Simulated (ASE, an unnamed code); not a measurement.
**Random fcc (V, Cr, Ni, Fe, Pd) solid solution (108 atoms): geometry optimisation**

Aim: bring random fcc (V, Cr, Ni, Fe, Pd) solid solution (108 atoms) to a nearby minimum of the energy and see what moves.

Method: Kohn-Sham DFT, PBE, PAW (set soft_2), plane waves, in the unnamed code.

In doubt: a lower electronic state may exist, so energies may not be the lowest and differences between runs may mislead.

## (1) Set-up

The cell holds 108 atoms: 22 Fe, 22 Pd, 22 Cr, 22 Ni and 20 V. Its edges and angles: a = 11.100 Å, b = 11.100 Å, c = 11.100 Å, α = 90.0°, β = 90.0°, γ = 90.0°. It derives from V and Ni, Cr, Fe and Pd. Fcc lattice (a = 3.7 Å, the mean of the end members), 3 x 3 x 3 cells, metal sites filled at random with 20 V, 22 Cr, 22 Ni, 22 Fe, 22 Pd; not relaxed, displaced by a Gaussian of 0.02 Å.

Before any run, some limits are plain. The host structure and its lattice constant were typed by rule, without a check against the phase diagram.

## (2) Relaxation

With the cell held, the atoms are moved downhill towards a nearby minimum.

input.yaml reads:

```yaml
crystal:
  lattice:
    - [11.1, 0.0, 0.0]
    - [0.0, 11.1, 0.0]
    - [0.0, 0.0, 11.1]
  atoms:
    - { symbol: Fe, position: [0.00127, 0.9986, 0.00109], spin: 2.3 }
    - { symbol: Pd, position: [0.99785, 0.16701, 0.16851] }
    - { symbol: Cr, position: [0.1657, 0.00165, 0.16642], spin: 1.0 }
    - { symbol: Ni, position: [0.16831, 0.16665, 0.00197], spin: 0.7 }
    - { symbol: V, position: [0.00113, 0.00198, 0.33397] }
    - { symbol: V, position: [0.00285, 0.16411, 0.50164] }
    - { symbol: Ni, position: [0.16589, 0.9985, 0.50145], spin: 0.7 }
    - { symbol: Cr, position: [0.16797, 0.16647, 0.33176], spin: 1.0 }
    - { symbol: Fe, position: [0.00083, 0.00017, 0.66446], spin: 2.3 }
    - { symbol: V, position: [0.99761, 0.16683, 0.835] }
    - { symbol: Pd, position: [0.16633, 0.99892, 0.83575] }
    - { symbol: V, position: [0.16667, 0.16699, 0.66428] }
    - { symbol: Ni, position: [0.99988, 0.33492, 0.00159], spin: 0.7 }
    - { symbol: Ni, position: [0.00197, 0.49802, 0.17059], spin: 0.7 }
    - { symbol: Pd, position: [0.1671, 0.33082, 0.16862] }
    - { symbol: Fe, position: [0.16695, 0.50084, 0.99963], spin: 2.3 }
    - { symbol: Ni, position: [0.99786, 0.33335, 0.33061], spin: 0.7 }
    - { symbol: Fe, position: [0.00058, 0.503, 0.49955], spin: 2.3 }
    - { symbol: Pd, position: [0.16736, 0.33309, 0.5019] }
    - { symbol: Ni, position: [0.16796, 0.50151, 0.33279], spin: 0.7 }
    - { symbol: V, position: [0.00246, 0.33326, 0.66535] }
    - { symbol: Fe, position: [0.99973, 0.49938, 0.83259], spin: 2.3 }
    - { symbol: Fe, position: [0.16572, 0.33211, 0.83252], spin: 2.3 }
    - { symbol: Cr, position: [0.16449, 0.50002, 0.66647], spin: 1.0 }
    - { symbol: V, position: [5.0e-05, 0.66852, 0.99947] }
    - { symbol: Cr, position: [0.99896, 0.83702, 0.16433], spin: 1.0 }
    - { symbol: Cr, position: [0.16764, 0.66862, 0.16701], spin: 1.0 }
    - { symbol: Fe, position: [0.16894, 0.83681, 0.99933], spin: 2.3 }
    - { symbol: Ni, position: [0.00126, 0.66676, 0.33316], spin: 0.7 }
    - { symbol: Pd, position: [0.00074, 0.83331, 0.50048] }
    - { symbol: Ni, position: [0.16705, 0.66378, 0.49558], spin: 0.7 }
    - { symbol: Ni, position: [0.1679, 0.83128, 0.33433], spin: 0.7 }
    - { symbol: V, position: [0.99977, 0.66765, 0.66531] }
    - { symbol: Pd, position: [0.00089, 0.83438, 0.8367] }
    - { symbol: Cr, position: [0.16688, 0.66621, 0.83112], spin: 1.0 }
    - { symbol: Cr, position: [0.16751, 0.83349, 0.66709], spin: 1.0 }
    - { symbol: Pd, position: [0.33567, 0.00299, 0.99888] }
    - { symbol: Cr, position: [0.33517, 0.16732, 0.1677], spin: 1.0 }
    - { symbol: Pd, position: [0.49947, 0.99696, 0.16783] }
    - { symbol: V, position: [0.50159, 0.17042, 0.99807] }
    - { symbol: Cr, position: [0.33211, 0.00187, 0.33317], spin: 1.0 }
    - { symbol: V, position: [0.33655, 0.16382, 0.49981] }
    - { symbol: V, position: [0.50106, 0.99576, 0.50117] }
    - { symbol: V, position: [0.50171, 0.16739, 0.32992] }
    - { symbol: Fe, position: [0.33291, 0.99949, 0.6664], spin: 2.3 }
    - { symbol: Cr, position: [0.3342, 0.16572, 0.83334], spin: 1.0 }
    - { symbol: V, position: [0.50145, 0.99971, 0.83108] }
    - { symbol: Fe, position: [0.49903, 0.17085, 0.66468], spin: 2.3 }
    - { symbol: Pd, position: [0.33279, 0.33286, 0.00025] }
    - { symbol: Ni, position: [0.32847, 0.49839, 0.16782], spin: 0.7 }
    - { symbol: Cr, position: [0.49974, 0.3351, 0.16737], spin: 1.0 }
    - { symbol: Fe, position: [0.50131, 0.50386, 0.99835], spin: 2.3 }
    - { symbol: Ni, position: [0.33357, 0.33078, 0.33486], spin: 0.7 }
    - { symbol: Fe, position: [0.33528, 0.49931, 0.498], spin: 2.3 }
    - { symbol: V, position: [0.49686, 0.33392, 0.50121] }
    - { symbol: Fe, position: [0.5012, 0.50361, 0.33455], spin: 2.3 }
    - { symbol: V, position: [0.33551, 0.33388, 0.66549] }
    - { symbol: Ni, position: [0.3323, 0.49669, 0.83247], spin: 0.7 }
    - { symbol: Cr, position: [0.50331, 0.33689, 0.83431], spin: 1.0 }
    - { symbol: V, position: [0.49995, 0.49916, 0.67094] }
    - { symbol: Pd, position: [0.33265, 0.66473, 0.99969] }
    - { symbol: Cr, position: [0.33385, 0.83112, 0.17399], spin: 1.0 }
    - { symbol: Fe, position: [0.5003, 0.6663, 0.16738], spin: 2.3 }
    - { symbol: Pd, position: [0.502, 0.82949, 0.00123] }
    - { symbol: Cr, position: [0.33348, 0.66623, 0.33228], spin: 1.0 }
    - { symbol: Pd, position: [0.33082, 0.83457, 0.49843] }
    - { symbol: Ni, position: [0.50031, 0.66404, 0.49808], spin: 0.7 }
    - { symbol: Ni, position: [0.50023, 0.83036, 0.33156], spin: 0.7 }
    - { symbol: V, position: [0.3327, 0.66688, 0.66541] }
    - { symbol: V, position: [0.33474, 0.83313, 0.82874] }
    - { symbol: Pd, position: [0.50056, 0.66886, 0.83274] }
    - { symbol: Ni, position: [0.49628, 0.83273, 0.66959], spin: 0.7 }
    - { symbol: Cr, position: [0.66745, 0.99605, 0.00014], spin: 1.0 }
    - { symbol: Pd, position: [0.66824, 0.16736, 0.16671] }
    - { symbol: Fe, position: [0.83406, 0.0012, 0.16839], spin: 2.3 }
    - { symbol: Pd, position: [0.83307, 0.16867, 0.00267] }
    - { symbol: Pd, position: [0.66774, 0.00021, 0.33516] }
    - { symbol: Ni, position: [0.66505, 0.16699, 0.49983], spin: 0.7 }
    [... 24 atom lines left out ...]
    - { symbol: Fe, position: [0.8351, 0.6658, 0.49848], spin: 2.3 }
    - { symbol: Pd, position: [0.83583, 0.83079, 0.33331] }
    - { symbol: Fe, position: [0.66709, 0.67008, 0.6677], spin: 2.3 }
    - { symbol: V, position: [0.6641, 0.83288, 0.83505] }
    - { symbol: Ni, position: [0.83236, 0.66844, 0.83471], spin: 0.7 }
    - { symbol: Ni, position: [0.83479, 0.83523, 0.66633], spin: 0.7 }
magnetization:
  spin_polarized: true
kpoints:
  mp_grid: { grid: [2, 2, 2] }
hamiltonian:
  xc: pbe
scf:
  occupations: { method: fermi_dirac, width: 0.1 }
output:
  forces: true
relax:
  f_tol: 0.03
  max_steps: 49
```

The run is started by

```sh
$ dft run input.yaml --threads 32 --pin off --max-ram 143360MiB --backend cuda --events-out ev --progress --plain --runs-dir out
```

Output:

```text
The last accepted step is kept in <dir> (removed where the run ends without a failure and the disk answers)
Engine: dft, aarch64-unknown-linux-gnu
Pseudopotentials: kind: paw
Pseudopotential: Fe, paw, valence charge 16, recommended cutoff 420 eV (normal), Fe.paw
Pseudopotential: Pd, paw, valence charge 18, recommended cutoff 420 eV (normal), Pd.paw
Pseudopotential: Cr, paw, valence charge 14, recommended cutoff 420 eV (normal), Cr.paw
Pseudopotential: Ni, paw, valence charge 18, recommended cutoff 420 eV (normal), Ni.paw
Pseudopotential: V, paw, valence charge 13, recommended cutoff 420 eV (normal), V.paw
[... 5 lines on functional and potentials left out ...]
concurrent solve slots: 8 of 16 are kept, ahead of what memory takes: more than one for each k-point, shared evenly by the spin channels, would have no more bands in work at once but by rounding (a spin channel can take two rounds on 8, not one)
device memory: the entry about to start is reckoned to put 58.3 GiB on a device that reports 182.5 GiB free
GPU FFT provider: cuFFT
GPU libraries: cuBLAS 13.8.1, cuFFT 12.4.0, cuSOLVER 12.3.2
GPU matrix products: emulated (plane waves: as basis.precision tells), large ones in fixed point in workspaces of 1.00 GiB
Crystal: 108 atoms, lattice volume = 1367.631 Å³
Basis set: ecut = 420 eV, 26865 PW (Γ), exchange–correlation on 150×150×150 points (8 copies of the dense FFT grid, shifted against one another)
Bands: 1080, of which v1, the nominal top of the filled ones, is band 856 counted from 1 (855 counted from 0)
Symmetry: 1 space group operations
Space group: P1 (ITA 1), of the structure as read, at distance tolerance 1.1e-4 Å
Magnetic group: BNS 1.1 (UNI 1), of the structure as read, at distance tolerance 1.1e-4 Å
k-points: 8
[... 11 lines on functional and potentials left out ...]
Initial density: superposition of atomic densities (chi_scale 0.1, normalization cell)
Starting moments: Σ|m| = 88 μB on 66 of 108 sites
Initial wavefunctions: pseudopotential atomic-orbital guess
GPU buffer pool allocated for 421875 grid points (all kernels)
GPU transforms: local potential and band sums: pruned to the plane-wave sphere, on 75×75×75
Functional: x = pbe(κ = 0.804, μ = 0.219515), c = pbe(β = 0.066725)
SCF iter   1: F=—  HF=-513412.721001 eV  |F-HF|=—  |Δ(HF+E_count)|=         —  Δρ=2.95e-1 (↑2.38e-1 ↓2.95e-1)  dr2=8.37e3  dr2_m=9.72e1  M=24.318 μB ∫|m|=28.047 μB  β_m=0.30  ethr=3.10e-3  ⟨swp⟩=3.9  Hψ=47816  notcnv=0
preconditioner: auto → Kerker (q_TF=auto, 2.832 Å⁻¹)  [metal: Δε(μ)=0.003 eV  Ē_g=5.704 eV  σ=0.100 eV  W_gap=0.01  n_scr=514 (ndim 8)  ℏωp=29.2 eV  f_vac=0.000  D(μ)=110.55/eV (n_scr^D=1308)]
spin=Collinear: Kerker preconditioning applied to the charge; magnetization (m = ρ↑ − ρ↓) channel mixes plain (no charge-response kernel on spin).
SCF iter   2: F=—  HF=-513234.177232 eV  |F-HF|=—  |Δ(HF+E_count)|=    1.79e2  Δρ=2.99e-1 (↑2.99e-1 ↓2.45e-1)  dr2=5.51e3  dr2_m=2.57e1  M=40.779 μB ∫|m|=43.961 μB  β_m=0.30  ethr=3.10e-3  ⟨swp⟩=4.2  Hψ=46593  notcnv=0  defer=1063
SCF iter   3: F=—  HF=-513118.399921 eV  |F-HF|=—  |Δ(HF+E_count)|=    1.16e2  Δρ=1.90e-1 (↑1.50e-1 ↓1.90e-1)  dr2=2.41e3  dr2_m=3.59e1  M=20.384 μB ∫|m|=23.696 μB  β_m=0.30  ethr=3.10e-3  ⟨swp⟩=4.1  Hψ=42657  notcnv=0  defer=993
SCF iter   4: F=—  HF=-513016.940905 eV  |F-HF|=—  |Δ(HF+E_count)|=    1.01e2  Δρ=5.79e-2 (↑5.79e-2 ↓4.69e-2)  dr2=2.37e2  dr2_m=3.50e0  M=35.237 μB ∫|m|=40.873 μB  β_m=0.30  ethr=3.10e-3  ⟨swp⟩=4.3  Hψ=44973  notcnv=0  defer=1038
SCF iter   5: F=—  HF=-513017.774205 eV  |F-HF|=—  |Δ(HF+E_count)|=   8.33e-1  Δρ=9.77e-2 (↑8.34e-2 ↓9.77e-2)  dr2=5.85e2  dr2_m=2.57e0  M=39.612 μB ∫|m|=46.243 μB  β_m=0.30  ethr=3.10e-3  ⟨swp⟩=3.1  Hψ=36793  notcnv=0  defer=821
SCF iter   6: F=—  HF=-513006.839177 eV  |F-HF|=—  |Δ(HF+E_count)|=    1.09e1  Δρ=7.12e-2 (↑5.34e-2 ↓7.12e-2)  dr2=3.57e2  dr2_m=3.54e0  M=40.904 μB ∫|m|=49.338 μB  β_m=0.30  ethr=3.10e-3  ⟨swp⟩=4.1  Hψ=35439  notcnv=0  defer=824
SCF iter   7: F=—  HF=-513000.365938 eV  |F-HF|=—  |Δ(HF+E_count)|=    6.47e0  Δρ=4.59e-2 (↑3.09e-2 ↓4.59e-2)  dr2=9.62e1  dr2_m=3.28e0  M=42.441 μB ∫|m|=52.016 μB  β_m=0.30  ethr=3.10e-3  ⟨swp⟩=2.8  Hψ=22342  notcnv=0  defer=799
SCF iter   8: F=—  HF=-512998.006208 eV  |F-HF|=—  |Δ(HF+E_count)|=    2.36e0  Δρ=2.79e-2 (↑2.49e-2 ↓2.79e-2)  dr2=4.27e1  dr2_m=2.21e0  M=41.282 μB ∫|m|=51.905 μB  β_m=0.30  ethr=3.10e-3  ⟨swp⟩=2.8  Hψ=18341  notcnv=0  defer=788
SCF iter   9: F=—  HF=-513000.305453 eV  |F-HF|=—  |Δ(HF+E_count)|=    2.30e0  Δρ=3.38e-2 (↑3.38e-2 ↓2.59e-2)  dr2=6.67e1  dr2_m=1.45e0  M=38.294 μB ∫|m|=49.192 μB  β_m=0.30  ethr=2.50e-3  ⟨swp⟩=3.7  Hψ=21141  notcnv=0  defer=789
SCF iter  10: F=—  HF=-512997.738140 eV  |F-HF|=—  |Δ(HF+E_count)|=    2.57e0  Δρ=2.86e-2 (↑1.64e-2 ↓2.86e-2)  dr2=2.52e1  dr2_m=2.91e0  M=42.584 μB ∫|m|=54.873 μB  β_m=0.30  ethr=2.50e-3  ⟨swp⟩=2.2  Hψ=21645  notcnv=0  defer=822
SCF iter  11: F=—  HF=-512997.397449 eV  |F-HF|=—  |Δ(HF+E_count)|=   3.41e-1  Δρ=1.74e-2 (↑1.23e-2 ↓1.74e-2)  dr2=4.55e0  dr2_m=2.27e0  M=42.485 μB ∫|m|=55.726 μB  β_m=0.30  ethr=1.47e-3  ⟨swp⟩=2.1  Hψ=18263  notcnv=0  defer=822
[...]
SCF iter  63: F=—  HF=-512999.943758 eV  |F-HF|=—  |Δ(HF+E_count)|=   5.37e-2  Δρ=1.45e-3 (↑1.23e-3 ↓1.45e-3)  dr2=2.15e-1  dr2_m=7.60e-3  M=36.756 μB ∫|m|=101.320 μB  ethr=4.74e-8  ⟨swp⟩=2.0  Hψ=72933  notcnv=0
SCF iter  64: F=—  HF=-512999.952883 eV  |F-HF|=—  |Δ(HF+E_count)|=   9.13e-3  Δρ=1.27e-4 (↑1.06e-4 ↓1.27e-4)  dr2=2.27e-3  dr2_m=2.16e-5  M=36.700 μB ∫|m|=102.525 μB  ethr=4.74e-8  ⟨swp⟩=1.5  Hψ=49148  notcnv=0
SCF iter  65: F=—  HF=-512999.952885 eV  |F-HF|=—  |Δ(HF+E_count)|=   2.29e-6  Δρ=2.13e-5 (↑1.87e-5 ↓2.13e-5)  dr2=7.79e-5  dr2_m=3.69e-7  M=36.712 μB ∫|m|=102.612 μB  ethr=4.74e-8  ⟨swp⟩=1.0  Hψ=34624  notcnv=0
SCF iter  66: F=—  HF=-512999.952884 eV  |F-HF|=—  |Δ(HF+E_count)|=   1.51e-6  Δρ=9.49e-6 (↑7.25e-6 ↓9.49e-6)  dr2=1.56e-5  dr2_m=7.61e-8  M=36.714 μB ∫|m|=102.617 μB  ethr=1.31e-9  ⟨swp⟩=1.0  Hψ=34624  notcnv=0
SCF iter  67: F=-512999.952883 eV  HF=-512999.952884 eV  |F-HF|=8.38e-7  |Δ(HF+E_count)|=   1.88e-7  Δρ=3.01e-6 (↑2.28e-6 ↓3.01e-6)  dr2=8.59e-7  dr2_m=1.07e-8  M=36.714 μB ∫|m|=102.619 μB  ethr=9.09e-10  ⟨swp⟩=1.0  Hψ=34624  notcnv=0
SCF iter  68: F=-512999.952883 eV  HF=-512999.952884 eV  |F-HF|=8.37e-7  |Δ(HF+E_count)|=  2.33e-10  Δρ=3.01e-6 (↑2.28e-6 ↓3.01e-6)  dr2=8.59e-7  dr2_m=1.07e-8  M=36.714 μB ∫|m|=102.619 μB  ethr=5.02e-11  ⟨swp⟩=1.0  Hψ=44180  notcnv=0
at 4 of the mixer's solves, the last at iteration 59, it left a direction of its history that read negative out of its fit and stepped the other way along it
SCF 1 converged in 68 iterations: F = -512999.952883 eV  dr2 = 8.59e-7
  greatest PAW one-centre occupation: 1.002 electrons in one spin orbital (limit 2), on the Fe atom at site 101 (counted from 0), in its partial waves of l = 1
relax step   1: F+E_penalty+E_count = -512999.95288283 eV  Δ(F+E_penalty+E_count) = +0.000e0 eV  max|allowed force component| = 1.329e0 eV/Å  Δτ_max = 0.0000 Å  (68 SCF iters, dr2 threshold 2.25e-5 eV, accepted)
[... from here on, the SCF cycles and remarks between the steps are left out ...]
relax step   2: F+E_penalty+E_count = -513002.53544984 eV  Δ(F+E_penalty+E_count) = -2.583e0 eV  max|allowed force component| = 7.270e-1 eV/Å  Δτ_max = 0.0905 Å  (31 SCF iters, dr2 threshold 1.00e-4 eV, accepted)
relax step   3: F+E_penalty+E_count = -513003.73841132 eV  Δ(F+E_penalty+E_count) = -1.203e0 eV  max|allowed force component| = 3.650e-1 eV/Å  Δτ_max = 0.2000 Å  (33 SCF iters, dr2 threshold 3.30e-5 eV, accepted)
relax step   4: F+E_penalty+E_count = -513003.95826135 eV  Δ(F+E_penalty+E_count) = -2.199e-1 eV  max|allowed force component| = 3.078e-1 eV/Å  Δτ_max = 0.2000 Å  (37 SCF iters, dr2 threshold 3.36e-5 eV, accepted)
relax step   5: F+E_penalty+E_count = -513004.09323996 eV  Δ(F+E_penalty+E_count) = -1.350e-1 eV  max|allowed force component| = 1.547e-1 eV/Å  Δτ_max = 0.0658 Å  (35 SCF iters, dr2 threshold 2.39e-5 eV, accepted)
relax step   6: F+E_penalty+E_count = -513004.11613288 eV  Δ(F+E_penalty+E_count) = -2.289e-2 eV  max|allowed force component| = 3.369e-1 eV/Å  Δτ_max = 0.1230 Å  (44 SCF iters, dr2 threshold 6.05e-6 eV, accepted)
relax step   7: F+E_penalty+E_count = -513004.15825533 eV  Δ(F+E_penalty+E_count) = -4.212e-2 eV  max|allowed force component| = 4.795e-2 eV/Å  Δτ_max = 0.0497 Å  (29 SCF iters, dr2 threshold 2.87e-5 eV, accepted)
relax step   8: F+E_penalty+E_count = -513004.16446936 eV  Δ(F+E_penalty+E_count) = -6.214e-3 eV  max|allowed force component| = 6.002e-2 eV/Å  Δτ_max = 0.0313 Å  (51 SCF iters, accepted)
relax step   9: F+E_penalty+E_count = -513004.16702802 eV  Δ(F+E_penalty+E_count) = -2.559e-3 eV  max|allowed force component| = 1.237e-2 eV/Å  Δτ_max = 0.0100 Å  (39 SCF iters, accepted)
concurrent solve slots: 8 of 16 are kept, ahead of what memory takes: more than one for each k-point, shared evenly by the spin channels, would have no more bands in work at once but by rounding (a spin channel can take two rounds on 8, not one)
device memory: the entry about to start is reckoned to put 63.4 GiB (of the 70.3 GiB reckoned in all, the device holds 6.9 GiB already) on a device that reports 175.5 GiB free
NSCF: frozen V_eff on 8 k-points
the band table was solved once a step of the walk had ended and its energy, with any forces and stress, was formed, with the checks that follow a solve (53457 applications of the Hamiltonian). They found nothing against the state; the energy, forces and stress were not computed again (output.eigenvalues in the input reference)
SCF converged after 39 iterations
Magnetization: 33.5111 μB (872.7556 up, 839.2444 down)
Absolute magnetization: 92.7580 μB (∫|ρ↑−ρ↓|, with the PAW one-centre terms)
Spin contamination: 22.3664 ħ² per cell (⟨S²⟩ above its minimum at these occupations)
Per-site moments (μB) at R_I (Å): [(2.301604, 1.024265), (0.106990, 1.039061), (0.075819, 1.019432), (0.080320, 1.026826), (-0.346014, 1.019432), [...]
Free energy (F): -513004.167028 eV
Harris-Foulkes:  -513004.167028 eV  (|F-HF|=2.78e-8)
Internal energy: -513000.011260 eV  (E = F + TS)
E sigma→0 (E₀):  -513002.089144 eV
Entropy (-TS):   -4.155768 eV (-38.479 meV/atom)
Fermi energy:    18.394695 eV
--- Per-component energies (eV) ---
  E_band       = -20850.218321
  E_kinetic    = 39489.455784
  E_local      = -216333.167794  (includes V_loc(G=0)·N_el)
  E_nonlocal   = 24349.444233
  E_hartree    = 91940.130351
  E_xc         = -13865.757183
  E_vxc        = -17646.894775  (∫ρ·V_xc dr)
  E_paw        = -196948.488789  (= ΣΔE_a)
  E_vpaw       = -34589.366864  (= ΣTr[D̂ρ^β])
  E_aug_tail   = 0.046985  (compensation charges beyond the density's cutoff)
  E_ewald      = -241631.674846
  E_smearing   = -4.155768  (= −TS)
  E_closure    = -0.000000  (closes the sum)
  Σ components = -513004.167028   (vs F -513004.167028, Δ=0.00e0)
--- Forces (eV/Å), atoms counted from 1 ---
[... 108 lines of forces left out ...]
  max |Σ_I F_I| component: 5.34e-5 eV/Å
--- Band table (eV; the first three rows and the last of 16) ---
--- Relaxed structure (9 steps of the walk, 9 accepted, 0 SCFs on fresh bases) ---
  F+E_penalty+E_count = -513004.16702802 eV   max|allowed force component| = 1.237e-2 eV/Å
  atoms:
[... 108 atom lines left out ...]
```

Run time: 5.4 min. Hardware: 1 × NVIDIA GB200 with 32 threads of Arm Neoverse V2, shared host; peak memory 36 GiB.

The column dr2 measures how far the density is from self-consistency, as an energy; F and HF (Harris–Foulkes) agree once it is small.

That memory is the host's; the program planned up to 70.3 GiB on the GPU. Forces of this run were stored rounded, and per-atom blocks of the log weren't kept.

The program notes that starting moments were not kept. Further notices: minimisation begun.

Step by step:

| step | energy less that of the first step (eV) | largest force component (eV/Å) |
| --- | --- | --- |
| 1 | 0.0000 | 1.3288 |
| 2 | -2.5826 | 0.7270 |
| 3 | -3.7855 | 0.3650 |
| 4 | -4.0054 | 0.3078 |
| 5 | -4.1404 | 0.1547 |
| 6 | -4.1632 | 0.3369 |
| 7 | -4.2054 | 0.0480 |
| 8 | -4.2116 | 0.0600 |
| 9 | -4.2141 | 0.0124 |

The atoms that moved most (Å):

| atom | dx | dy | dz | length |
| --- | --- | --- | --- | --- |
| V47 | -0.270 | 0.240 | -0.220 | 0.423 |
| Cr38 | -0.225 | -0.060 | 0.352 | 0.422 |
| V21 | 0.073 | 0.337 | 0.020 | 0.346 |
| Cr73 | -0.043 | 0.151 | -0.286 | 0.326 |
| V42 | -0.121 | -0.060 | -0.267 | 0.299 |
| V33 | 0.063 | -0.250 | 0.140 | 0.293 |
| V60 | 0.024 | -0.268 | 0.007 | 0.269 |
| V94 | -0.012 | -0.037 | 0.257 | 0.260 |

The relaxation changed the energy by -39.0 meV/atom, and atoms moved by 0.16 Å r.m.s., 0.42 Å at most.

(Part 1 of 2 ends here.)

[Long decimals in the printed logs are rounded to 6 places.]

[Logs are printed without paths, hosts, clocks, repeated set-up lines and the standing remarks that a program may print on its own settings, such as how far it seeks lower states.]

[Hosts, paths, dates, database ids (printed as entryN), source tags and the programs' standing remarks are cut or masked in the printed files.]

[A walk said to have stopped at its limit may instead have ended on an SCF cycle that didn't converge.]
